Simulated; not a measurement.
# LaSi2Ir2: frames of a relaxation, Si_La+La_Si, charge +0, atoms relaxed at the host's cell

All numbers are calculated (PBEsol, no spin polarisation, no spin-orbit coupling; PAW set soft_2, 420 eV, k-mesh 3×3×3), not measured.

Positions in Å and forces in eV/Å; free energies count from the last frame.

```
25
Lattice="6.151 -2.050 5.125 -2.050 -6.151 -5.125 2.050 6.151 -5.125" Properties=species:S:1:pos:R:3:forces:R:3 pbc="T T T" step=1 dE=3.695eV
Si    2.095   -2.034   -5.146    0.056    0.018   -0.095
La    4.100   -4.100    0.000    0.674   -0.413    0.305
La    0.000    0.000    0.000   -0.463    0.420    0.394
La    2.050    2.050   -5.125   -0.395   -0.477    0.232
La    4.100    0.000    0.000    0.341    0.652    0.231
Ir    2.050    0.000   -2.562   -0.037    3.045   -3.013
Ir    4.100   -2.050    2.562   -0.077    0.047    0.538
Ir    6.151    0.000   -2.562   -0.262   -0.216   -0.089
Ir    0.026   -2.050   -7.673   -0.389    0.061    0.494
Ir    2.050   -4.100   -2.562    0.177   -3.293   -2.452
Ir    4.076   -2.064   -2.613    3.493    0.424   -2.369
Ir   -0.016   -2.055   -2.551   -2.775    0.328   -2.782
Ir    2.050    0.000   -7.687   -0.097   -0.161    0.660
Ir    4.082    2.087   -2.609    0.520   -0.721    0.900
Ir    6.151    0.000    2.562   -0.061    0.215    0.080
Si    2.069   -6.168   -1.282   -0.374    0.049    0.239
Si   -0.002    0.006   -6.378    0.009   -0.160   -0.174
Si    2.030    2.023   -1.314    0.431    0.440    0.655
La    2.057   -2.043   -1.296   -0.001   -0.038    5.723
Si    6.164    2.017   -1.294   -0.515    0.467    0.344
Si    4.122    0.041   -3.868   -0.038   -0.211   -0.130
Si   -0.028    0.071   -3.829    0.119   -0.723   -0.495
Si    0.017   -4.118   -3.781   -0.370    0.066   -1.032
Si    4.100    4.100   -3.825    0.063    0.304    2.623
Si    4.133   -4.117   -3.805   -0.029   -0.124   -0.787
```

```
25
Lattice="6.151 -2.050 5.125 -2.050 -6.151 -5.125 2.050 6.151 -5.125" Properties=species:S:1:pos:R:3:forces:R:3 pbc="T T T" step=4 dE=0.468eV
Si    2.108   -2.019   -4.896   -0.023   -0.004    0.859
La    4.125   -4.134   -0.010   -0.005   -0.003   -0.005
La   -0.014    0.035   -0.011   -0.012    0.006   -0.004
La    2.016    2.034   -5.139   -0.012   -0.018    0.021
La    4.135    0.024   -0.011    0.004   -0.018    0.002
Ir    2.052    0.071   -2.812    0.002   -0.201    0.005
Ir    4.146   -2.026    2.691    0.087   -0.099   -0.154
Ir    6.152   -0.001   -2.598    0.000    0.020    0.058
Ir   -0.052   -2.072   -7.566   -0.051    0.095   -0.161
Ir    2.052   -4.175   -2.799   -0.039    0.211   -0.006
Ir    4.173   -2.049   -2.812   -0.216   -0.052   -0.027
Ir   -0.073   -2.046   -2.798    0.190   -0.031    0.029
Ir    2.027    0.050   -7.561    0.120    0.086   -0.150
Ir    4.123    1.999   -2.441   -0.118   -0.022   -0.174
Ir    6.150   -0.002    2.528    0.011   -0.011    0.052
Si    2.068   -6.076   -1.283    0.056    0.016   -0.118
Si   -0.075    0.018   -6.414   -0.008    0.044   -0.060
Si    2.034    1.978   -1.293   -0.047   -0.011   -0.042
La    2.059   -2.049   -1.076   -0.024   -0.008    0.037
Si    6.222    2.032   -1.291    0.035   -0.047   -0.049
Si    4.136    0.055   -3.915    0.116    0.138   -0.004
Si   -0.054    0.029   -3.911   -0.115    0.145   -0.011
Si   -0.029   -4.146   -3.909   -0.077   -0.124   -0.016
Si    4.098    4.103   -3.399    0.004   -0.033   -0.074
Si    4.152   -4.137   -3.913    0.121   -0.080   -0.010
```

```
25
Lattice="6.151 -2.050 5.125 -2.050 -6.151 -5.125 2.050 6.151 -5.125" Properties=species:S:1:pos:R:3:forces:R:3 pbc="T T T" step=11 dE=0.000eV
Si    2.053   -2.048   -4.281    0.000    0.000   -0.012
La    4.127   -4.140   -0.050    0.001   -0.008   -0.002
La   -0.021    0.043   -0.050    0.000    0.009   -0.002
La    2.012    2.028   -5.175   -0.009   -0.001   -0.003
La    4.145    0.026   -0.050    0.008    0.001   -0.002
Ir    2.050    0.045   -2.805    0.001    0.000    0.000
Ir    4.175   -2.048    2.618   -0.001   -0.003    0.006
Ir    6.154    0.002   -2.622    0.000    0.000   -0.001
Ir   -0.068   -2.049   -7.631    0.000    0.003    0.007
Ir    2.056   -4.142   -2.805   -0.001    0.000    0.000
Ir    4.147   -2.045   -2.805    0.000    0.000    0.000
Ir   -0.041   -2.051   -2.805    0.000    0.001    0.000
Ir    2.052    0.073   -7.631    0.003    0.000    0.006
Ir    4.104    1.981   -2.507   -0.003    0.001    0.006
Ir    6.154    0.002    2.503    0.000   -0.001   -0.001
Si    2.065   -6.114   -1.315   -0.001   -0.003    0.002
Si   -0.032    0.013   -6.440    0.003   -0.001    0.003
Si    2.042    2.017   -1.315    0.001    0.003    0.004
La    2.053   -2.048   -0.991   -0.001    0.000    0.024
Si    6.188    2.041   -1.315   -0.003    0.001    0.002
Si    4.145    0.056   -3.949    0.005    0.007   -0.007
Si   -0.051    0.044   -3.949   -0.007    0.004   -0.007
Si   -0.039   -4.153   -3.949   -0.005   -0.006   -0.007
Si    4.103    4.102   -3.368    0.001    0.000   -0.004
Si    4.157   -4.140   -3.949    0.006   -0.005   -0.007
```

Wall-clock times: PBEsol single point (25 atoms), 4.5 s; PBEsol cell relaxation (5 atoms), 15 s; PBEsol relaxation (25 atoms), 3.1 min. They ran on 8 threads of AMD EPYC 7R43 (Zen 3). Launch command: `dft run input.yaml --threads 8 --pin off --max-ram 14336MiB --backend cpu --events-out ev --progress --plain --runs-dir out`. This isn't a like-for-like benchmark. The machines were shared, so the times are rough. The program was a development build.
